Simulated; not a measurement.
**MgBr2: a single-point run**

The task is a single-point run on MgBr2. The structure is shown as the input types it. The cell is built on a prototype (fluorite) and needn't be the phase found in nature.

Program: an electronic-structure code. Level of theory: density functional or hybrid calculation with the settings of its input, plane waves (as first typed). These are calculated values, not measurements.

3 further runs of the same task are left out: 3 that didn't finish.

## (1) The structure to begin with

Symmetry: Fm-3m, No. 225, cubic system. The conventional cell has a = 6.803 Å, b = 6.803 Å, c = 6.803 Å, α = 90.00°, β = 90.00°, γ = 90.00°. Mg (site symmetry m-3m) has 8 Br at 2.95 Å as nearest neighbours. Br (site symmetry -43m) has 4 Mg at 2.95 Å as nearest neighbours.

Structure file:

```
CELL_PARAMETERS angstrom
0.00000 3.40130 3.40130
3.40130 0.00000 3.40130
3.40130 3.40130 0.00000
ATOMIC_POSITIONS crystal
Mg 0.00000 0.00000 0.00000
Br 0.25000 0.25000 0.25000
Br 0.75000 0.75000 0.75000
```

## (2) The run

File input.yaml:

```yaml
crystal:
  lattice:
    - [0.0, 3.4013024004, 3.4013024004]
    - [3.4013024004, 0.0, 3.4013024004]
    - [3.4013024004, 3.4013024004, 0.0]
  atoms:
    - { symbol: Mg, position: [0.0, 0.0, 0.0] }
    - { symbol: Br, position: [0.25, 0.25, 0.25] }
    - { symbol: Br, position: [0.75, 0.75, 0.75] }
kpoints:
  mp_grid: { grid: [4, 4, 4] }
hamiltonian:
  xc: hse06
scf:
  occupations: { method: fixed }
  n_extra_bands: 4
  mixing: { beta: 0.005 }
  max_iter: 61
output:
  forces: true
  stress: true
  eigenvalues: true
```

Launch:

```sh
$ dft run input.yaml --threads 4 --pin off --max-ram 3686MiB --backend cpu --events-out ev --progress --plain --runs-dir out
```

**Question.** How will this run end, and is anything wrong with its input?

This run ends as converged, with warnings (stress exchange threshold loose, stress scf threshold loose). Its log warns: «output.stress: scf.convergence.dr2_threshold = 1e-7 eV (the SCF's general default) is looser than the 3e-10 eV advised for a printed stress (1e-10 eV for each atom of the ...»

Look at the input: scf.mixing.beta is 0.005. What could go wrong: mixing too weak. Here it converged all the same; such a setting changes the road, not the converged state.

Run again and compare: delete scf.mixing.beta (the default then holds).

Cost: of two timed runs behind this (inputs of 3 atoms), the shorter took 6.3 s of wall time and the longer 6.5 s, on 4 threads (processor not recorded). Of these: HSE06 single point, 6.3 s. The program was a development build.
